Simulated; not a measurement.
All numbers below come from an electronic-structure code, DFT PBE, scalar-relativistic, plane waves, PAW. All cells share a 420 eV cutoff and Γ-centred k meshes spaced at most about 0.3 Å⁻¹ (about 0.25 or finer for metals, 2π included). No spin polarisation.

These are static total energies at zero pressure.

Compare these two cells of Sb₂Te₄O, each relaxed at this level.

A.

```
CELL_PARAMETERS angstrom
4.60067 0.00000 0.00000
0.00000 4.60067 0.00000
0.00000 0.00000 10.46362
ATOMIC_POSITIONS crystal
Sb 0.00000 0.50000 0.00000
Sb 0.50000 0.00000 0.00000
Te 0.00000 0.50000 0.50000
Te 0.50000 0.00000 0.50000
Te 0.50000 0.50000 0.79512
Te 0.50000 0.50000 0.20488
O 0.00000 0.00000 0.00000
```

B.

```
CELL_PARAMETERS angstrom
5.67776 0.00000 0.00000
-2.83888 4.91708 0.00000
0.00000 0.00000 7.32162
ATOMIC_POSITIONS crystal
Sb 0.00000 0.00000 0.73552
Sb 0.00000 0.00000 0.26448
Te 0.33333 0.66667 0.24877
Te 0.33333 0.66667 0.75123
Te 0.66667 0.33333 0.75123
Te 0.66667 0.33333 0.24877
O 0.00000 0.00000 0.00000
```

Question: Which would you expect to be lower, and how large is the difference?

Answer: A is lower, by 53 meV/atom. A has space group P4/mmm (No. 123), 31.6 Å³/atom and no gap on its mesh; B has space group P6/mmm (No. 191), 29.2 Å³/atom and no gap. Counting Sb or Te atoms around O (for each partner element, those within 1.25 times its shortest distance or 1.15 times the sum of covalent radii, where it is the nearest in units of that sum or under 1.3), A has O 4 and B has O 2. In A, Sb has 2 O at 2.30 Å and 4 Te at 3.14 Å; around Te on a site of symmetry mmm lie 4 Te at 3.25 Å and 4 Te at 3.85 Å; O has 4 Sb at 2.30 Å; 1 more site not described. In B, Sb has 1 O at 1.94 Å and 6 Te at 3.28 Å; Te has 3 Te at 3.28 Å, 3 Sb at 3.28 Å, 2 Te at 3.64–3.68 Å and 3 O at 3.75 Å; O has 2 Sb at 1.94 Å and 12 Te at 3.75 Å. Both come from invented guesses. The lowest form computed isn't among them: it has space group C2/m (No. 12), 37.3 Å³/atom and lies 121 meV/atom below the best shown.

No dispersion correction is applied, so the spacing and binding between layers, chains or molecules are poorly described (P4/mmm), and this can change margins and order among such cells. Spin–orbit coupling, which can matter for Sb and Te, is left out. The zero gap of P4/mmm, P6/mmm may come from the functional, which often closes small gaps. Cells relaxed within their symmetry can be saddle points. Some types were kept out of the candidates beforehand, so the set may lack a known form.
